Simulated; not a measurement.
Level of theory: DFT PBE, scalar-relativistic, plane waves, PAW. All cells share a 420 eV cutoff and Γ-centred k meshes spaced at most about 0.3 Å⁻¹ (about 0.25 or finer for metals, 2π included). No spin polarisation in the final relaxations.

Each of these unrelaxed guesses is relaxed in cell and atoms within its symmetry. A guess keeps its type if space group and coordination stay and the shape of the cell changes little (axis ratios within about 15 %, angles within 6°); the volume may change.

1. Zn2Cd3Te5

Space group I4/mmm (No. 139). a = 4.264 Å, b = 4.264 Å, c = 30.153 Å, α = 90.00°, β = 90.00°, γ = 90.00°
```csv
atom,site,symmetry,x,y,z
Zn,4e,4mm,0.5000,0.5000,0.2000
Cd,4e,4mm,0.5000,0.5000,0.4000
Cd,2b,4/mmm,0.5000,0.5000,0.0000
Te,4e,4mm,0.5000,0.5000,0.3000
Te,4e,4mm,0.0000,0.0000,0.4000
Te,2a,4/mmm,0.0000,0.0000,0.0000
```

2. Ti2NbC3

Space group R-3m:H (No. 166). a = 5.025 Å, b = 5.025 Å, c = 12.572 Å, α = 90.00°, β = 90.00°, γ = 120.00°
```tsv
atom	site	symmetry	x	y	z
Ti	6c	3m	0.0000	0.0000	0.1222
Nb	3b	-3m	0.3333	0.6667	0.1667
C	9e	.2/m	0.0000	0.5000	0.0000
```

3. Sn3PbSe4

Space group I4/mmm (No. 139). a = 6.111 Å, b = 6.111 Å, c = 12.222 Å, α = 90.00°, β = 90.00°, γ = 90.00°
| atom | site | symmetry | x | y | z |
| --- | --- | --- | --- | --- | --- |
| Sn | 4d | -4m2 | 0.0000 | 0.5000 | 0.2500 |
| Sn | 2b | 4/mmm | 0.5000 | 0.5000 | 0.0000 |
| Pb | 2a | 4/mmm | 0.0000 | 0.0000 | 0.0000 |
| Se | 4e | 4mm | 0.5000 | 0.5000 | 0.2500 |
| Se | 4c | mmm. | 0.0000 | 0.5000 | 0.0000 |

Task: Which guesses survive the relaxation?

Result: Guesses 1 and 3 keep their type.

```tsv
guess	kept	start group	end group	V start (Å³/atom)	V end	b/a and c/a, end over start	nearest neighbours start	nearest neighbours end
1	yes	I4/mmm	I4/mmm	27.4	27.0	1.00, 0.99	Cd 6, Te 6, Zn 6	Cd 6, Te 6, Zn 6
2	no	R-3m	R-3m	15.3	13.4	1.00, 0.64	C 6, Nb 6, Ti 16	C 4, Nb 6, Ti 3
3	yes	I4/mmm	I4/mmm	28.5	28.4	1.00, 1.00	Pb 6, Se 6, Sn 6	Pb 6, Se 6, Sn 6
```

Neighbours count within 15 % of an atom's shortest distance; end groups are read at 0.02 Å (0.05 Å in metals).

Spin–orbit coupling, which can matter for Pb and Te, is left out. Cells relaxed within their symmetry can be saddle points.

Time and hardware: 3 of the runs behind this (PBE cell relaxation; inputs of 6 to 10 atoms) took 58 s to 7.4 min of wall time each, on 1 to 4 threads of Arm Neoverse V1 or Arm Neoverse V2. Launch command of the longest: `dft run input.yaml --threads 4 --pin off --max-ram 8192MiB --backend cpu --events-out ev --progress --plain --runs-dir out`. The hosts were shared, so the times are rough. The program was a development build.
